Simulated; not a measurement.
All numbers below come from DFT PBE, scalar-relativistic, plane waves, PAW. All cells share a 420 eV cutoff and Γ-centred k meshes spaced at most about 0.3 Å⁻¹ (about 0.25 or finer for metals, 2π included). No spin polarisation.

Temperature and zero-point effects are left out.

Two forms of ZnCd₂O₃ were relaxed alike.

A.

```cif
data_structure
_symmetry_space_group_name_H-M 'I-4m2'
_symmetry_Int_Tables_number 119
_cell_length_a 3.4816
_cell_length_b 3.4816
_cell_length_c 15.0612
_cell_angle_alpha 90.000
_cell_angle_beta 90.000
_cell_angle_gamma 90.000
_cell_volume 182.57
loop_
_atom_site_label
_atom_site_type_symbol
_atom_site_symmetry_multiplicity
_atom_site_Wyckoff_symbol
_atom_site_fract_x
_atom_site_fract_y
_atom_site_fract_z
_atom_site_occupancy
Zn1 Zn 2 a 0.00000 0.00000 0.00000 1
Cd1 Cd 4 e 0.50000 0.50000 0.15926 1
O1 O 4 f 0.50000 0.00000 0.43171 1
O2 O 2 c 0.00000 0.50000 0.25000 1
```

B.

```cif
data_structure
_symmetry_space_group_name_H-M 'I4/mmm'
_symmetry_Int_Tables_number 139
_cell_length_a 3.3082
_cell_length_b 3.3082
_cell_length_c 13.7466
_cell_angle_alpha 90.000
_cell_angle_beta 90.000
_cell_angle_gamma 90.000
_cell_volume 150.44
loop_
_atom_site_label
_atom_site_type_symbol
_atom_site_symmetry_multiplicity
_atom_site_Wyckoff_symbol
_atom_site_fract_x
_atom_site_fract_y
_atom_site_fract_z
_atom_site_occupancy
Zn1 Zn 2 a 0.00000 0.00000 0.00000 1
Cd1 Cd 4 e 0.50000 0.50000 0.16420 1
O1 O 4 e 0.00000 0.00000 0.15620 1
O2 O 2 b 0.50000 0.50000 0.00000 1
```

Problem. Which form is favoured at zero pressure, and by what margin per atom?

Solution. A is lower, by 77 meV/atom. A has Zn and Cd ordered on zinc blende sites, space group I-4m2 (No. 119), 15.2 Å³/atom and no gap on its mesh; B has Zn and Cd ordered on rock salt sites, space group I4/mmm (No. 139), 12.5 Å³/atom and no gap. Counting O atoms around Cd and Zn (those within 1.25 times the shortest such distance or 1.15 times the sum of covalent radii, 1.27 where that leaves under three), A has Zn 4, Cd 4 and B has Zn 6, Cd 6. The lower one is the more open, so pressure narrows the difference. Both come from invented guesses.

The zero gap of I-4m2, I4/mmm may come from the functional, which often closes small gaps. Cells relaxed within their symmetry can be saddle points.
